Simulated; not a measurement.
An ordered 6-atom cell of Al2BP3 on the zincblende lattice, 6 atoms and 24 valence electrons in a cell of about 104 Å³, was run 6 times in a PAW code, each time on 4 threads of Arm Neoverse V1, with other jobs on the host.

```tsv
run	k mesh	irreducible k	cutoff (eV)	plane waves	bands	SCF iterations	wall time	peak host memory (GiB)
relaxation, PBE	8×8×8	95	420	2077	18	52	39 s	0.49
relaxation, r2SCAN	8×8×8	95	500	2655	18	22	51 s	0.68
bands, PBE	8×8×8	95	420	2041	17	6	8.7 s	0.45
single point, r2SCAN	8×8×8	95	500	2655	17	6	19 s	0.65
single point, HSE06	6×6×6	46	420	2041	17	15	3.6 min	4.7
single point, PBE0	6×6×6	46	420	2041	17	16	3.7 min	4.7
```

The slowest run (single point, PBE0) took about 26 times as long as the quickest (bands, PBE).
